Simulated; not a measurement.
Level of theory: DFT PBE, scalar-relativistic, plane waves, PAW. All cells share a 420 eV cutoff and Γ-centred k meshes spaced at most about 0.3 Å⁻¹ (about 0.25 or finer for metals, 2π included). No spin polarisation in the final relaxations.

These are static total energies at zero pressure.

Two forms of Ti₃Si₂ were relaxed alike.

A.

```
Ti Si
1.0
     5.00454    0.00000    0.00000
    -2.50227    4.33406    0.00000
     0.00000    0.00000    4.13535
Ti Si
3 2
Cartesian
  0.8694 1.5058 2.0677
  3.2658 0.0000 2.0677
  -1.6329 2.8282 2.0677
  0.0000 2.8894 0.0000
  2.5023 1.4447 0.0000
```

B.

```
Ti Si
1.0
     4.31360    0.00000    0.00000
    -2.15680    3.73569    0.00000
     0.00000    0.00000    5.42963
Ti Si
3 2
Cartesian
  0.0000 0.0000 4.1307
  0.0000 0.0000 1.2989
  2.1568 1.2452 0.0000
  2.1568 1.2452 2.7148
  0.0000 2.4905 0.0000
```

Task: Which would you expect to be lower, and how large is the difference?

Result: B is lower, by 173 meV/atom. A has space group P-62m (No. 189), 17.9 Å³/atom and no gap on its mesh; B has space group P-6m2 (No. 187), 17.5 Å³/atom and no gap. Counting Si atoms around Ti (those within 1.25 times the shortest such distance or 1.15 times the sum of covalent radii, 1.27 where that leaves under three; a plus sign parts nearer from farther groups; a slash parts the counts of unlike sites), A has Ti 4 and B has Ti 3+2/6. Both come from invented guesses. A third cell relaxed alike, in P6_3/m, lies 154 meV/atom below the lower of the two.

A magnetic state wasn't ruled out in cells without spin, among them P-6m2. Cells relaxed within their symmetry can be saddle points.

Cost: 3 of the runs behind this (PBE cell relaxation; inputs of 5 to 10 atoms) took 3.1 to 3.7 min of wall time each, on one thread of Intel Xeon at 2.5 GHz (Skylake/Cascade Lake). Launch command: `dft run input.yaml --threads 1 --pin off --max-ram 2560MiB --backend cpu --events-out ev --progress --plain --runs-dir out`. The hosts were shared, and the program was a development build.
